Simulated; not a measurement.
These are results of DFT PBE, scalar-relativistic, plane waves, PAW, not measurements. Settings: cutoff 420 eV, Γ-centred meshes spaced at most about 0.3 Å⁻¹, and about 0.25 Å⁻¹ or finer for metals (2π included), Gaussian smearing. Collinear spin in cells that started with moments and kept them past the coarse steps, no spin elsewhere.

Temperature and zero-point effects are left out. All come from trial cells, and lower structures may exist.

Question: Which of these relaxed structures of Al₂CrN₃ is the lowest in energy?
A.

Space group P3m1 (No. 156). a = 3.109 Å, b = 3.109 Å, c = 7.713 Å, α = 90.00°, β = 90.00°, γ = 120.00°
```tsv
atom	site	symmetry	x	y	z
Al	1a	3m.	0.0000	0.0000	0.9997
Al	1c	3m.	0.6667	0.3333	0.3287
Cr	1b	3m.	0.3333	0.6667	0.6687
N	1b	3m.	0.3333	0.6667	0.9241
N	1c	3m.	0.6667	0.3333	0.5795
N	1a	3m.	0.0000	0.0000	0.2494
```

B.

Space group I4/mmm (No. 139). a = 2.907 Å, b = 2.907 Å, c = 12.334 Å, α = 90.00°, β = 90.00°, γ = 90.00°
```tsv
atom	site	symmetry	x	y	z
Al	4e	4mm	0.5000	0.5000	0.1665
Cr	2a	4/mmm	0.0000	0.0000	0.0000
N	4e	4mm	0.0000	0.0000	0.1687
N	2b	4/mmm	0.5000	0.5000	0.0000
```

Answer: A. It has Al and Cr ordered on zinc blende sites, space group P3m1 (No. 156); the next, B, with Al and Cr ordered on rock salt sites, space group I4/mmm (No. 139), lies 53 meV/atom higher. Largest moments: A 1.7 μB, B 2.3 μB. Counting N atoms around Al and Cr (those within 1.25 times the shortest such distance or 1.15 times the sum of covalent radii), the lowest has Al 4, Cr 4 and the next has Al 6, Cr 6.

Another magnetic order may lie lower. Cells relaxed within their symmetry can be saddle points. Some structure types and database cells were kept out of the candidates from the start, so a known form may be missing.

Run times: of two of the runs behind this (PBE cell relaxation; inputs of 6 atoms), the shorter took 8.5 min of wall time and the longer 17 min, on one thread of Intel Xeon at 2.5 GHz (Skylake/Cascade Lake). Launch command: `dft run input.yaml --threads 1 --pin off --max-ram 2560MiB --backend cpu --events-out ev --progress --plain --runs-dir out`. The hosts were shared with other jobs. The program was a development build.
